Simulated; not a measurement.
Theory: DFT PBE, scalar-relativistic, plane waves, PAW. Several structures of InF₃ from a search were relaxed, and the powder pattern of one of them was computed from 10° to 70° in 2θ (λ = 1.5406 Å).

Cu Kα1 powder pattern (kinematic, no thermal factors).
```csv
2θ (°),relative intensity
21.19,100
30.15,41
37.15,6
43.16,24
48.56,41
53.55,17
62.69,14
66.97,18
```

Problem. Which structure gives it?
1.

```cif
data_structure
_symmetry_space_group_name_H-M 'Pm-3m'
_symmetry_Int_Tables_number 221
_cell_length_a 4.1886
_cell_length_b 4.1886
_cell_length_c 4.1886
_cell_angle_alpha 90.000
_cell_angle_beta 90.000
_cell_angle_gamma 90.000
_cell_volume 73.49
loop_
_atom_site_label
_atom_site_type_symbol
_atom_site_symmetry_multiplicity
_atom_site_Wyckoff_symbol
_atom_site_fract_x
_atom_site_fract_y
_atom_site_fract_z
_atom_site_occupancy
In1 In 1 b 0.50000 0.50000 0.50000 1
F1 F 3 c 0.00000 0.50000 0.50000 1
```

2.

```cif
data_structure
_symmetry_space_group_name_H-M 'C2/m'
_symmetry_Int_Tables_number 12
_cell_length_a 5.8216
_cell_length_b 10.0725
_cell_length_c 5.2701
_cell_angle_alpha 90.000
_cell_angle_beta 111.167
_cell_angle_gamma 90.000
_cell_volume 288.18
loop_
_atom_site_label
_atom_site_type_symbol
_atom_site_symmetry_multiplicity
_atom_site_Wyckoff_symbol
_atom_site_fract_x
_atom_site_fract_y
_atom_site_fract_z
_atom_site_occupancy
In1 In 4 h 0.50000 0.33348 0.50000 1
F1 F 8 j 0.23483 0.19158 0.27459 1
F2 F 4 i 0.81007 0.00000 0.27431 1
```

3.

```cif
data_structure
_symmetry_space_group_name_H-M 'P6_3/mcm'
_symmetry_Int_Tables_number 193
_cell_length_a 5.4865
_cell_length_b 5.4865
_cell_length_c 6.0015
_cell_angle_alpha 90.000
_cell_angle_beta 90.000
_cell_angle_gamma 120.000
_cell_volume 156.45
loop_
_atom_site_label
_atom_site_type_symbol
_atom_site_symmetry_multiplicity
_atom_site_Wyckoff_symbol
_atom_site_fract_x
_atom_site_fract_y
_atom_site_fract_z
_atom_site_occupancy
In1 In 2 b 0.00000 0.00000 0.00000 1
F1 F 6 g 0.27721 0.27721 0.25000 1
```

Solution. 1. Its strongest line, at 2θ = 21.19°, has d = λ/(2 sin θ) = 4.189 Å and is the (1 0 0) reflection of the conventional Pm-3m cell with a = 4.189 Å. The others have their strongest lines at 18.0° (C2/m); 18.7° (P6_3/mcm). In energy it is the lowest of those shown.

These are computed cells and needn't be stable.

Timing: 3 of the runs behind this (PBE cell relaxation; inputs of 4 to 8 atoms) needed 3.7 s to 2.3 min of wall time each, on one thread of Intel Xeon 6975P-C (Granite Rapids). Launch command: `dft run input.yaml --threads 1 --pin off --max-ram 2560MiB --backend cpu --events-out ev --progress --plain --runs-dir out`. The hosts were shared with other jobs. The program was a development build.
